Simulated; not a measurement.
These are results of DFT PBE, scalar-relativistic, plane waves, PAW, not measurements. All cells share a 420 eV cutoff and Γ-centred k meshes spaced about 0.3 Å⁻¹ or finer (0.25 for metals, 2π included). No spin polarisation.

All energies are static (0 K, no zero-point motion).

Two forms of Ga2SnO4 were relaxed alike.

A.

```
Ga Sn O
1.0
     5.28827    0.00000    0.00000
    -2.64413    4.57978    0.00000
     0.00000    0.00000    8.91078
Ga Sn O
4 2 8
Direct
  0.66667 0.33333 0.95409
  0.66667 0.33333 0.54591
  0.33333 0.66667 0.45409
  0.33333 0.66667 0.04591
  0.00000 0.00000 0.25000
  0.00000 0.00000 0.75000
  0.66667 0.33333 0.75000
  0.68513 0.68513 0.00000
  0.33333 0.66667 0.25000
  0.68513 0.00000 0.50000
  0.31487 0.31487 0.50000
  0.31487 0.00000 0.00000
  0.00000 0.68513 0.50000
  0.00000 0.31487 0.00000
```

B.

```
Ga Sn O
1.0
     0.00000    4.47750    4.47750
     4.47750    0.00000    4.47750
     4.47750    4.47750    0.00000
Ga Sn O
4 2 8
Direct
  0.12500 0.12500 0.62500
  0.12500 0.12500 0.12500
  0.12500 0.62500 0.12500
  0.62500 0.12500 0.12500
  0.50000 0.50000 0.50000
  0.75000 0.75000 0.75000
  0.89577 0.89577 0.89577
  0.93732 0.35423 0.35423
  0.89577 0.89577 0.31267
  0.35423 0.93732 0.35423
  0.35423 0.35423 0.35423
  0.89577 0.31267 0.89577
  0.35423 0.35423 0.93732
  0.31267 0.89577 0.89577
```

Question: Which form is favoured at zero pressure, and by what margin per atom?

Answer: B is lower, by 17 meV/atom. A has space group P6_322 (No. 182), 15.4 Å³/atom and a gap of 2.48 eV on its mesh; B has the spinel type, space group Fd-3m (No. 227), 12.8 Å³/atom and a gap of 1.34 eV. Counting O atoms around Ga and Sn (those within 1.25 times the shortest such distance or 1.15 times the sum of covalent radii; a plus sign parts nearer from farther groups; the shortest distance is added where it is long for a bond), A has Ga 4, Sn 6+3 from 2.8 Å and B has Ga 6, Sn 4. The denser one is the lower, and pressure would at first widen the difference. In A, Ga is surrounded by 4 O at 1.82–1.86 Å; Sn is surrounded by 6 O at 2.78 Å and 3 O at 3.05 Å; O on a site of symmetry 32 has 2 Ga at 1.82 Å, 6 O at 2.87 Å and 3 Sn at 3.05 Å; 1 more site not described. In B, Ga has 6 O at 2.07 Å; Sn has 4 O at 2.26 Å; O has 3 Ga at 2.07 Å, 1 Sn at 2.26 Å and 3 O at 2.64 Å. Both come from trial cells of a structure search, whose lowest cell (P1, 16.3 Å³/atom) lies 145 meV/atom below the lower of the two.

Kohn–Sham gaps at this level usually fall short of measured ones. Cells relaxed within their symmetry can be saddle points. Some types were kept out of the candidates beforehand, so the set may lack a known form.

Run times: 3 of the runs behind this (PBE cell relaxation; inputs of 7 to 14 atoms) took 31 s to 3 min of wall time each, on one thread of Intel Xeon 6975P-C (Granite Rapids). Launch command: `dft run input.yaml --threads 1 --pin off --max-ram 2560MiB --backend cpu --events-out ev --progress --plain --runs-dir out`. The hosts were shared with other jobs. The program was a development build.
